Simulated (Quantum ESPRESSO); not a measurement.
# 1T-PbI2, 2 layers, AA stacking, stepped through the field along the normal, part 2 of 4

What law, if any, do the results for 1T-PbI2, 2 layers, AA stacking follow against the field along the normal?

Quantum ESPRESSO 7.5; plane-wave DFT, PBE, GBRV ultrasoft pseudopotentials.

So far. Step 2 (Variable-cell relaxation of the reference):  The last row is no step: it is a fresh SCF in the final cell with a new plane-wave basis, +1 meV from the row before.

## 3. Self-consistent run, 0 V/Å

The self-consistent run of this member.

Level of this step: plane-wave DFT, PBE, GBRV ultrasoft pseudopotentials (Quantum ESPRESSO 7.5).

m0.scf.in

```
&control
  prefix = 'm0.scf'
  outdir = './out'
  pseudo_dir = './pseudo'
  calculation = 'scf'
  tprnfor = .true.
  tefield = .true.
  dipfield = .true.
/
&system
  ibrav = 0
  nat = 6
  ntyp = 2
  ecutwfc = 40
  ecutrho = 200
  occupations = 'smearing'
  smearing = 'fd'
  degauss = 0.002
  edir = 3
  emaxpos = 0.97
  eopreg = 0.04
  eamp = 0.0
  nbnd = 34
/
&electrons
  conv_thr = 1e-09
  mixing_beta = 0.4
  electron_maxstep = 120
  mixing_mode = 'plain'
/
ATOMIC_SPECIES
  I   126.9045  i_pbe_v1.uspp.F.UPF
  Pb  207.2000  pb_pbe_v1.uspp.F.UPF
CELL_PARAMETERS angstrom
  4.55788566600000 0.00000000000000 0.00000000000000
  -2.27894283300000 3.94724477500000 0.00000000000000
  0.00000000000000 0.00000000000000 23.77770876400000
ATOMIC_POSITIONS crystal
  I   0.666666666700 0.333333333300 0.272615953800
  Pb  0.000000000000 0.000000000000 0.352398345100
  I   0.333333333300 0.666666666700 0.431979541000
  I   0.666666666700 0.333333333300 0.568020459000
  Pb  0.000000000000 0.000000000000 0.647601654900
  I   0.333333333300 0.666666666700 0.727384046200
K_POINTS automatic
  6 6 1 0 0 0
```

Command:

```console
$ OMP_NUM_THREADS=1 mpirun -n 4 pw.x -nk 2 -in m0.scf.in > m0.scf.out
```

The log of the run:

```text
[banner, memory and clock lines left out]
Program PWSCF v.7.5 starts
[citation notice left out]

[...]
bravais-lattice index     =            0
     lattice parameter (alat)  =       8.6132  a.u.
     unit-cell volume          =    2886.8491 (a.u.)^3
     number of atoms/cell      =            6
     number of atomic types    =            2
     number of electrons       =        56.00
     number of Kohn-Sham states=           34
     kinetic-energy cutoff     =      40.0000  Ry
     charge density cutoff     =     200.0000  Ry
     scf convergence threshold =      1.0E-09
     mixing beta               =       0.4000
     number of iterations used =            8  plain     mixing
     Exchange-correlation= SLA  PW   PBE  PBE
                           (   1   4   3   4   0   0   0)

[...]
PseudoPot. # 1 for I  read from file:
     ./pseudo/i_pbe_v1.uspp.F.UPF
     Pseudo is Ultrasoft + core correction, Zval =  7.0
     Generated by new atomic code, or converted to UPF format
     Using radial grid of  893 points,  6 beta functions with:
                l(1) =   0
                l(2) =   0
                l(3) =   1
                l(4) =   1
                l(5) =   2
                l(6) =   2
     Q(r) pseudized with  8 coefficients,  rinner =    1.500   1.500   1.500
                                                       1.500   1.500

     PseudoPot. # 2 for Pb read from file:
     ./pseudo/pb_pbe_v1.uspp.F.UPF
     Pseudo is Ultrasoft + core correction, Zval = 14.0
     Generated by new atomic code, or converted to UPF format
     Using radial grid of  899 points,  6 beta functions with:
                l(1) =   0
                l(2) =   0
                l(3) =   1
                l(4) =   1
                l(5) =   2
                l(6) =   2
     Q(r) pseudized with  6 coefficients,  rinner =    1.000   1.000   1.000
                                                       1.000   1.000

     atomic species   valence    mass     pseudopotential
     I                 7.00   126.90450     I ( 1.00)
     Pb               14.00   207.20000     Pb( 1.00)

     No symmetry found

[...]
number of k points=    20  Fermi-Dirac smearing, width (Ry)=  0.0020
[...]
Dense  grid:   137921 G-vectors     FFT dimensions: (  40,  40, 216)

     Smooth grid:    98755 G-vectors     FFT dimensions: (  36,  36, 192)

     Check: negative core charge=   -0.000004

     Initial potential from superposition of free atoms

     starting charge      55.9949, renormalised to      56.0000

     negative rho (up, down):  3.445E-02 0.000E+00

     Adding external electric field

     Computed dipole along edir(3) :
        Dipole               -0.0000 Ry au,         -0.0000 Debye
        Dipole field         -0.0000 Ry au,

        Potential amp.        0.0000 Ry
        Total length         43.1360 bohr

     Starting wfcs are   34 randomized atomic wfcs

     per-process dynamical memory:    86.8 Mb

     Self-consistent Calculation

     iteration #  1     ecut=    40.00 Ry     beta= 0.40
     Davidson diagonalization with overlap
     ethr =  1.00E-02,  avg # of iterations =  2.1

     Threshold (ethr) on eigenvalues was too large:
     Diagonalizing with lowered threshold

     Davidson diagonalization with overlap
     ethr =  2.46E-04,  avg # of iterations =  2.5

     negative rho (up, down):  3.310E-02 0.000E+00

     Adding external electric field

     Computed dipole along edir(3) :
        Dipole               -0.0002 Ry au,         -0.0005 Debye
        Dipole field         -0.0000 Ry au,

        Potential amp.        0.0001 Ry
        Total length         43.1360 bohr

     total energy              =    -591.17963733 Ry
     estimated scf accuracy    <       0.12189957 Ry

     iteration #  2     ecut=    40.00 Ry     beta= 0.40
[...]
negative rho (up, down):  3.311E-02 0.000E+00

[...]
Dipole                0.0004 Ry au,          0.0009 Debye
[...]
total energy              =    -591.20559656 Ry
     estimated scf accuracy    <       0.02202797 Ry

     iteration #  3     ecut=    40.00 Ry     beta= 0.40
[...]
negative rho (up, down):  3.289E-02 0.000E+00

[...]
Dipole               -0.0009 Ry au,         -0.0022 Debye
[...]
total energy              =    -591.20894319 Ry
     estimated scf accuracy    <       0.00387111 Ry

     iteration #  4     ecut=    40.00 Ry     beta= 0.40
[...]
negative rho (up, down):  3.281E-02 0.000E+00

[...]
Dipole                0.0002 Ry au,          0.0005 Debye
[...]
total energy              =    -591.20903595 Ry
     estimated scf accuracy    <       0.00546689 Ry

     iteration #  5     ecut=    40.00 Ry     beta= 0.40
[...]
negative rho (up, down):  3.274E-02 0.000E+00

[...]
Dipole               -0.0004 Ry au,         -0.0010 Debye
[...]
total energy              =    -591.20982066 Ry
     estimated scf accuracy    <       0.00031842 Ry

     iteration #  6     ecut=    40.00 Ry     beta= 0.40
[...]
negative rho (up, down):  3.285E-02 0.000E+00

[...]
Dipole                0.0009 Ry au,          0.0022 Debye
[...]
total energy              =    -591.20989274 Ry
     estimated scf accuracy    <       0.00001118 Ry

[...]
iteration #  9     ecut=    40.00 Ry     beta= 0.40
[...]
negative rho (up, down):  3.309E-02 0.000E+00

[...]
Dipole                0.0001 Ry au,          0.0001 Debye
[...]
total energy              =    -591.20991751 Ry
     estimated scf accuracy    <       0.00000041 Ry

     iteration # 10     ecut=    40.00 Ry     beta= 0.40
[...]
negative rho (up, down):  3.309E-02 0.000E+00

[...]
Dipole               -0.0000 Ry au,         -0.0001 Debye
[...]
total energy              =    -591.20991767 Ry
     estimated scf accuracy    <       0.00000002 Ry

     iteration # 11     ecut=    40.00 Ry     beta= 0.40
[...]
negative rho (up, down):  3.310E-02 0.000E+00

[...]
Dipole               -0.0000 Ry au,         -0.0000 Debye
[...]
total energy              =    -591.20991768 Ry
     estimated scf accuracy    <          2.2E-09 Ry

     iteration # 12     ecut=    40.00 Ry     beta= 0.40
[...]
negative rho (up, down):  3.310E-02 0.000E+00

[...]
Dipole                0.0000 Ry au,          0.0001 Debye
[...]
End of self-consistent calculation

          k = 0.0000 0.0000 0.0000 ( 12349 PWs)   bands (ev):

   -16.4066 -16.4066 -16.4066 -16.4066 -16.3933 -16.3932 -16.3877 -16.3877
   -16.3877 -16.3877 -12.3480 -12.2461 -11.8374 -11.7245  -7.1524  -7.0548
    -1.9874  -1.3876  -1.3118  -1.3118  -1.2187  -1.2187  -1.0494  -1.0494
    -1.0306  -0.9708  -0.9708  -0.4241   2.0506   2.1897   2.9729   2.9729
     3.0671   3.0671

          k = 0.0000 0.1925 0.0000 ( 12365 PWs)   bands (ev):

   -16.4145 -16.4144 -16.4026 -16.4026 -16.3916 -16.3916 -16.3893 -16.3893
   -16.3872 -16.3872 -12.2303 -12.1341 -11.7664 -11.6661  -7.2339  -7.1749
    -2.3496  -2.0028  -1.8506  -1.6117  -1.6053  -1.5756  -1.5030  -1.0861
    -1.0616  -0.9410  -0.5425  -0.4147   2.5075   2.6976   3.0520   3.1882
     3.2641   3.2985

[...]
the Fermi energy is     0.4755 ev

!    total energy              =    -591.20991769 Ry
     estimated scf accuracy    <          4.4E-10 Ry
     smearing contrib. (-TS)   =      -0.00000000 Ry
     internal energy E=F+TS    =    -591.20991769 Ry

     The total energy is F=E-TS. E is the sum of the following terms:
     one-electron contribution =   -1058.75919931 Ry
     hartree contribution      =     549.32190593 Ry
     xc contribution           =    -320.30780959 Ry
     ewald contribution        =     238.53518528 Ry
     electric field correction =       0.00000000 Ry

     convergence has been achieved in  12 iterations

     negative rho (up, down):  3.310E-02 0.000E+00

     Forces acting on atoms (cartesian axes, Ry/au):

     atom    1 type  1   force =     0.00000006    0.00000031   -0.00331015
     atom    2 type  2   force =     0.00000109   -0.00000004   -0.00138826
     atom    3 type  1   force =    -0.00000001    0.00000031   -0.00036383
     atom    4 type  1   force =     0.00000005    0.00000034    0.00036152
     atom    5 type  2   force =    -0.00000123   -0.00000126    0.00139331
     atom    6 type  1   force =     0.00000004    0.00000034    0.00330741

     Total force =     0.005102     Total SCF correction =     0.000021

[...]
```

Elapsed: 75 s, on 4 MPI ranks of Arm Neoverse V1, shared host; peak memory 0.86 GiB.

This step gave:

```
free energy                          : -8043.8207 eV
Fermi energy                         : 0.4755 eV
dipole along the normal              : 2.08e-5 e·Å
valence top, on the run's zero       : -0.4147 eV
conduction bottom, on the run's zero : 2.051 eV
gap by band count                    : 2.465 eV
```

## 4. Potential by pp.x, 0 V/Å

plot_num = 11 writes the bare and Hartree potential, from which vacuum levels or, in a crystal, the mean potential are read.

m0.pot.in

```
&inputpp
  prefix = 'm0.scf'
  outdir = './out'
  filplot = 'm0.pot.dat'
  plot_num = 11
/
```

Command:

```console
$ OMP_NUM_THREADS=1 mpirun -n 4 pp.x -in m0.pot.in > m0.pot.out
```

The log of the run:

```text
[banner, memory and clock lines left out]
Program POST-PROC v.7.5 starts

          URL

     ./out/m0.scf.save/

     IMPORTANT: XC functional enforced from input :
     Exchange-correlation= PBE
                           (   1   4   3   4   0   0   0)
     Any further DFT definition will be discarded
     Please, verify this is what you really want

     Check: negative core charge=   -0.000004

     negative rho (up, down):  3.310E-02 0.000E+00

     Adding external electric field

     Computed dipole along edir(3) :
        Dipole                0.0000 Ry au,          0.0001 Debye
        Dipole field          0.0000 Ry au,

        Potential amp.       -0.0000 Ry
        Total length         43.1360 bohr

     Calling punch_plot, plot_num =  11

     Adding external electric field

     Computed dipole along edir(3) :
        Dipole                0.0000 Ry au,          0.0001 Debye
        Dipole field          0.0000 Ry au,

        Potential amp.       -0.0000 Ry
        Total length         43.1360 bohr

     Writing data to file  m0.pot.dat
     Message from routine chdens:
     namelist plot not found or invalid, exiting
```

Elapsed: 1.3 s, on 4 MPI ranks; peak memory 0.14 GiB.

This step gave:

* slope of the potential below: -1.47e-4 eV/Å
* lower vacuum line continued to the bottom atoms, over the valence top: 6.289 eV
* vacuum level at the lower face over the valence top of the mesh: 6.290 eV

The potential energy, planar mean oscillates, so the rows of the table below give means over windows of 1 Å about each position, cut where the curve ends. Its maxima inside the range that stand out by 2 % of the span (Å: eV): 7.4: -0.317, 9.4: -0.340, 11.9: 5.52, 14.4: -0.340, 16.4: -0.317. Its minima: 6.5: -7.96, 8.4: -7.11, 10.2: -8.00, 13.5: -8.00, 15.4: -7.11, 17.3: -7.96.

Electrostatic potential energy of an electron, with the sawtooth; zero at the highest filled level of the SCF mesh. Potential energy, planar mean against z; means over each step:

```csv
z (Å),"potential energy, planar mean (eV)"
0,6.29
1,6.29
2,6.29
3,6.29
4,6.25
5,5.50
6,-2.76
7,-3.97
8,-4.53
9,-3.01
10,-5.70
11,0.103
12,5.13
13,-2.53
14,-4.20
15,-4.43
16,-3.08
17,-5.54
18,-0.0958
19,5.88
20,6.27
21,6.29
22,6.29
23,6.29
```

(Part 2 of 4 ends here.)

[Logs are printed without paths, hosts, clocks, repeated set-up lines and the standing remarks that a program may print on its own settings, such as how far it seeks lower states.]

[Hosts, paths, dates, database ids (printed as entryN), source tags and the programs' standing remarks are cut or masked in the printed files.]

[Maps of the electrostatic potential energy from the unnamed code leave out the sawtooth potential of an applied field or a dipole correction, so their vacuum need not be flat; planar profiles and work functions include it.]
